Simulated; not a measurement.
Level of theory: DFT PBE, scalar-relativistic, plane waves, PAW. All cells share a 420 eV cutoff and Γ-centred k meshes spaced about 0.3 Å⁻¹ or finer (0.25 for metals, 2π included). No spin polarisation in the final relaxations.

All energies are static (0 K, no zero-point motion). All come from trial cells, and lower structures may exist.

Question: Order these relaxed structures of LuAl3N4 by energy, lowest first, with the energy over the lowest of them.
A.

```cif
data_structure
_symmetry_space_group_name_H-M 'Pmn2_1'
_symmetry_Int_Tables_number 31
_cell_length_a 6.5830
_cell_length_b 5.6739
_cell_length_c 5.1436
_cell_angle_alpha 90.000
_cell_angle_beta 90.000
_cell_angle_gamma 90.000
_cell_volume 192.12
loop_
_atom_site_label
_atom_site_type_symbol
_atom_site_symmetry_multiplicity
_atom_site_Wyckoff_symbol
_atom_site_fract_x
_atom_site_fract_y
_atom_site_fract_z
_atom_site_occupancy
Lu1 Lu 2 a 0.00000 0.83765 0.98042 1
Al1 Al 2 a 0.00000 0.18606 0.49593 1
Al2 Al 4 b 0.25015 0.65968 0.49549 1
N1 N 2 a 0.00000 0.20992 0.86593 1
N2 N 4 b 0.27340 0.65063 0.86366 1
N3 N 2 a 0.00000 0.84516 0.42442 1
```

B.

```cif
data_structure
_symmetry_space_group_name_H-M 'P6_3mc'
_symmetry_Int_Tables_number 186
_cell_length_a 6.5855
_cell_length_b 6.5855
_cell_length_c 5.1451
_cell_angle_alpha 90.000
_cell_angle_beta 90.000
_cell_angle_gamma 120.000
_cell_volume 193.24
loop_
_atom_site_label
_atom_site_type_symbol
_atom_site_symmetry_multiplicity
_atom_site_Wyckoff_symbol
_atom_site_fract_x
_atom_site_fract_y
_atom_site_fract_z
_atom_site_occupancy
Lu1 Lu 2 b 0.66667 0.33333 0.48269 1
Al1 Al 6 c 0.31937 0.15969 0.99613 1
N1 N 6 c 0.30425 0.15213 0.36532 1
N2 N 2 b 0.66667 0.33333 0.92299 1
```

C.

```cif
data_structure
_symmetry_space_group_name_H-M 'I-42m'
_symmetry_Int_Tables_number 121
_cell_length_a 4.6285
_cell_length_b 4.6285
_cell_length_c 9.0092
_cell_angle_alpha 90.000
_cell_angle_beta 90.000
_cell_angle_gamma 90.000
_cell_volume 193.00
loop_
_atom_site_label
_atom_site_type_symbol
_atom_site_symmetry_multiplicity
_atom_site_Wyckoff_symbol
_atom_site_fract_x
_atom_site_fract_y
_atom_site_fract_z
_atom_site_occupancy
Lu1 Lu 2 a 0.00000 0.00000 0.00000 1
Al1 Al 2 b 0.50000 0.50000 0.00000 1
Al2 Al 4 d 0.50000 0.00000 0.25000 1
N1 N 8 i 0.77429 0.77429 0.36473 1
```

D.

```cif
data_structure
_symmetry_space_group_name_H-M 'P3m1'
_symmetry_Int_Tables_number 156
_cell_length_a 3.2041
_cell_length_b 3.2041
_cell_length_c 10.5018
_cell_angle_alpha 90.000
_cell_angle_beta 90.000
_cell_angle_gamma 120.000
_cell_volume 93.37
loop_
_atom_site_label
_atom_site_type_symbol
_atom_site_symmetry_multiplicity
_atom_site_Wyckoff_symbol
_atom_site_fract_x
_atom_site_fract_y
_atom_site_fract_z
_atom_site_occupancy
Lu1 Lu 1 a 0.00000 0.00000 0.90244 1
Al1 Al 1 b 0.33333 0.66667 0.65448 1
Al2 Al 1 b 0.33333 0.66667 0.17802 1
Al3 Al 1 c 0.66667 0.33333 0.41657 1
N1 N 1 b 0.33333 0.66667 0.47599 1
N2 N 1 b 0.33333 0.66667 0.99996 1
N3 N 1 c 0.66667 0.33333 0.23779 1
N4 N 1 c 0.66667 0.33333 0.72123 1
```

Answer: A (0 meV/atom), B (28 meV/atom), D (51 meV/atom), C (73 meV/atom). Forms: A Lu and Al ordered on wurtzite sites, Pmn2_1; B Lu and Al ordered on wurtzite sites, P6_3mc; D P3m1; C Lu and Al ordered on zinc blende sites, I-42m. Counting N atoms around Al and Lu (those within 1.25 times the shortest such distance or 1.15 times the sum of covalent radii; a plus sign parts nearer from farther groups): A has Lu 4+1, Al 4; B has Lu 4+1, Al 4; D has Lu 3+3, Al 4; C has Lu 4, Al 4.

With atoms moved at random, Pmn2_1 and P3m1 came back. Without a clear test, and held by symmetry: P6_3mc and I-42m. Some types were kept out of the candidates beforehand, so the set may lack a known form.

Timing: 8 of the runs behind this (PBE cell relaxation; inputs of 8 to 16 atoms) needed 52 s to 10 min of wall time each (median 2 min), on one thread of Intel Xeon at 2.5 GHz (Skylake/Cascade Lake). Launch command: `dft run input.yaml --threads 1 --pin off --max-ram 2560MiB --backend cpu --events-out ev --progress --plain --runs-dir out`. The hosts were shared with other jobs. The program was a development build.
